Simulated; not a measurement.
An input:

```yaml
crystal:
  lattice:
    - [4.774611437, 0.0, 0.0]
    - [-2.3873057185, 4.1349347976, 0.0]
    - [0.0, 0.0, 2.6852429711]
  atoms:
    - { symbol: Zn, position: [0.0, 1.0, 1.0] }
    - { symbol: Zn, position: [0.3333333333, 0.6666666667, 0.5] }
    - { symbol: Zn, position: [0.6666666667, 0.3333333333, 0.5] }
hamiltonian:
  xc: blyp
  pseudopotentials:
    kind: paw
    paw:
      Zn: "pseudopotentials/Zn.paw"
basis:
  ecutwfc: 420
  fft_grid_basis: typed
kpoints:
  mp_grid: { grid: [9, 9, 13], shift: [0, 0, 0] }
magnetization:
  spin_polarized: false
scf:
  occupations: { method: fermi_dirac, width: 0.1 }
  lower_state_search: "off"
output:
  stress: true
```

Terminal output

```
Engine: dft, aarch64-unknown-linux-gnu
Pseudopotentials: kind: paw
Pseudopotential: Zn, paw, valence charge 12, recommended cutoff 420 eV (normal) 
Functional definition: BLYP
  parameter beta = 0.0042
  parameter a = 0.04918
  parameter b = 0.132
  parameter c = 0.2533
  parameter d = 0.349
  exchange = b88_x(beta = beta)
  correlation = lyp_c(a = a, b = b, c = c, d = d)
Crystal: 3 atoms, lattice volume = 53.014 Å³
Basis set: ecut = 420 eV, 1023 PW (Γ), exchange–correlation on 64×64×36 points (8 copies of the dense FFT grid, shifted against one another)
Bands: 22, of which v1, the nominal top of the filled ones, is band 18 counted from 1 (17 counted from 0)
Symmetry: 24 space group operations
Space group: P6/mmm (ITA 191), of the structure as read, at distance tolerance 3.8e-5 Å
k-points: 84 of 1053
Non-local potential: Zn, projectors of the file, l = 0: 2, l = 1: 2, l = 2: 3, l = 3: 1
PAW form: soft (Blöchl's): semilocal exchange-correlation on the pseudo side does not see the compensation charge
PAW frozen core: Zn, regenerated for the run's functional, and the local potential with it (the file was generated under x = pbe(κ = 0.804, μ = 0.2195149727645171), c = pbe(β = 0.06672455060314922))
PAW one-centre angular grid: Zn, 590 points (default); XC on 64 Gauss nodes
Initial density: superposition of atomic densities (neutral atoms: chi_scale 0, normalization atom), corrected by the library's trained network
Initial wavefunctions: pseudopotential atomic-orbital guess
Functional: x = b88, c = lyp
SCF iter   1: F=—  HF=-9985.078482 eV  |F-HF|=—  |Δ(HF+E_count)|=         —  Δρ=6.55e-3  dr2=2.50e-2  ethr=1.77e-3  ⟨swp⟩=6.0  Hψ=18255  notcnv=0  defer=18
automatic band count: the SCF goes on with 26 bands, as 22 were too few: the levels above may hold too much charge
SCF iter   2: F=—  HF=-9985.076629 eV  |F-HF|=—  |Δ(HF+E_count)|=   1.85e-3  Δρ=4.80e-3  dr2=9.27e-3  ethr=6.93e-5  ⟨swp⟩=1.0  Hψ=2860  notcnv=0  defer=29
SCF iter   3: F=—  HF=-9985.080496 eV  |F-HF|=—  |Δ(HF+E_count)|=   3.87e-3  Δρ=4.19e-3  dr2=6.61e-3  ethr=2.57e-5  ⟨swp⟩=2.0  Hψ=3637  notcnv=0  defer=30
SCF iter   4: F=—  HF=-9985.076956 eV  |F-HF|=—  |Δ(HF+E_count)|=   3.54e-3  Δρ=3.99e-4  dr2=7.70e-5  ethr=1.84e-5  ⟨swp⟩=2.0  Hψ=3329  notcnv=0  defer=29
SCF iter   5: F=—  HF=-9985.077072 eV  |F-HF|=—  |Δ(HF+E_count)|=   1.15e-4  Δρ=6.51e-4  dr2=1.60e-4  ethr=2.14e-7  ⟨swp⟩=2.0  Hψ=3570  notcnv=0  defer=29
SCF iter   6: F=—  HF=-9985.077031 eV  |F-HF|=—  |Δ(HF+E_count)|=   4.06e-5  Δρ=3.93e-4  dr2=4.81e-5  ethr=2.14e-7  ⟨swp⟩=2.0  Hψ=3543  notcnv=0  defer=31
SCF iter   7: F=—  HF=-9985.077002 eV  |F-HF|=—  |Δ(HF+E_count)|=   2.89e-5  Δρ=1.43e-4  dr2=6.24e-6  ethr=1.34e-7  ⟨swp⟩=2.7  Hψ=3660  notcnv=0  defer=33
SCF iter   8: F=-9985.076999 eV  HF=-9985.076999 eV  |F-HF|=3.83e-8  |Δ(HF+E_count)|=   2.63e-6  Δρ=7.53e-6  dr2=4.50e-8  ethr=2.78e-10  ⟨swp⟩=4.0  Hψ=9540  notcnv=0
SCF 1 converged in 8 iterations: F = -9985.076999 eV  dr2 = 4.50e-8
SCF converged after 8 iterations
Free energy (F): -9985.076999 eV
Harris-Foulkes:  -9985.076999 eV  (|F-HF|=3.83e-8)
Internal energy: -9985.038795 eV  (E = F + TS)
E sigma→0 (E₀):  -9985.057897 eV
Entropy (-TS):   -0.038205 eV (-12.735 meV/atom)
Fermi energy:    9.339801 eV
--- Per-component energies (eV) ---
  E_band       = 95.209486
  E_kinetic    = 392.134497
  E_local      = -4893.004498  (includes V_loc(G=0)·N_el)
  E_nonlocal   = 1825.502625
  E_hartree    = 2048.607412
  E_xc         = -407.297622
  E_vxc        = -151.084913  (∫ρ·V_xc dr)
  E_paw        = -5508.938317  (= ΣΔE_a)
  E_vpaw       = -1175.545445  (= ΣTr[D̂ρ^β])
  E_aug_tail   = -0.001036  (compensation charges beyond the density's cutoff)
  E_ewald      = -3441.844990
  E_core_change = -0.196865  (= ΣΔE_core)
  E_smearing   = -0.038205  (= −TS)
  E_closure    = -0.000000  (closes the sum)
  Σ components = -9985.076999   (vs F -9985.076999, Δ=0.00e0)
--- Stress (GPa, compression-positive) ---
        0.338880      -0.000000       0.000000
       -0.000000       0.338880       0.000000
        0.000000       0.000000      -0.431657
  P = ⅓ Tr σ = 0.0820 GPa (0.820 kbar)
```

Time and hardware: the BLYP equation of state behind this (3 atoms in its input) took 3.6 s on 2 threads of Arm Neoverse V2. The host was shared with other jobs. The program was a development build.
